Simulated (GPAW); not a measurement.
Runs of GPAW 26.7.0 on GaF. The structure is cubic, space group F-43m (No. 216). The conventional cell has a = 5.154 Å, b = 5.154 Å, c = 5.154 Å, α = 90.00°, β = 90.00°, γ = 90.00°. Ga (site symmetry -43m) has 4 F at 2.23 Å as nearest neighbours. Around F (site symmetry -43m) lie 4 Ga at 2.23 Å. The cell was built by a generator and needn't be a form met in nature.

```tsv
task	level	potentials or basis	spin	cell	k mesh	optimizer	fmax	max steps	convergence	band path	gap on the mesh (eV)	pressure (GPa)	relaxed volume (Å³/atom)
relaxation of cell and atoms	LDA	the program's PAW data sets (release 1.2.1) made for this functional, pw	off	relaxed	9 × 9 × 9	BFGS	0.01 eV/Å	40	density=1e-05 forces=0.0001	-	(c)	0.1	19.37
band structure	revPBE	the program's PAW data sets (release 1.2.1) made for this functional, pw	off	as given	9 × 9 × 9	-	-	-	-	GXWKGLUWLK,UX	0.99	14.9	-
band structure	LDA	the program's PAW data sets (release 1.2.1) made for this functional, pw	off	as given	9 × 9 × 9	-	-	-	-	GXWKGLUWLK,UX	(a)	6.7	-
band structure	PBE	GPAW PAW data sets (gpaw-data 1.2.1), pw	off	as given	9 × 9 × 9	-	-	-	-	GXWKGLUWLK,UX	0.97	12.9	-
relaxation of cell and atoms	PBE	GPAW PAW data sets (gpaw-data 1.2.1), pw	off	relaxed	9 × 9 × 9	LBFGS	0.01 eV/Å	40	density=1e-05 forces=0.0001	-	(b)	0.0	22.09
band structure	PBE	GPAW PAW data sets (gpaw-data 1.2.1), pw	SOC, no magnetisation	as given	7 × 7 × 7	-	-	-	-	GXWKGLUWLK,UX	-	12.9	-
band structure	PBEsol	PAW data sets generated in the run's folder for this functional, pw	off	as given	9 × 9 × 9	-	-	-	-	GXWKGLUWLK,UX	0.89	9.3	-
band structure	BLYP	PAW data sets generated in the run's folder for this functional, pw	off	as given	9 × 9 × 9	-	-	-	-	GXWKGLUWLK,UX	1.26	(d)	-
```

Alike in all rows: cutoff (eV) 800; smearing fermi-dirac 0.05 eV.

Task: Estimate the missing entries.

Result: (a) 0.98; (b) 2.25; (c) 1.62; (d) 16.1.

Caveats: the data sets keep Ga 3d, Li 1s and Be 1s frozen, and some such compounds lay over 1.5 % in volume off other programs; the mesh misses the band edges, which the band path finds closer together (some runs); the real-space grid changes only in steps as the cell moves (some runs); an odd mesh through Γ misses points on the zone boundary, where band edges often lie (some runs); the volume moved by over 15 % at a fixed basis, so the end points are rough (some runs); spin-orbit coupling was added after a scalar SCF, so levels and gaps hold it while energy, forces, pressure and moments don't (some runs); this program's spin-orbit splittings come out too wide for heavy elements (some runs).

A k mesh can miss the band edges, and rows without SOC leave out spin-orbit coupling on Ga.

Wall-clock times with 2 atoms in the input: BLYP band structure, 24 s; LDA band structure, 26 s; PBE band structure (2 runs), 26 to 34 s each; revPBE band structure, 33 s; PBEsol band structure, 36 s; LDA cell relaxation, 47 s; PBE cell relaxation, 73 s. They ran on one thread of Arm Neoverse V2. Each time covers all that its run computed. The hosts were shared, so the times are rough.
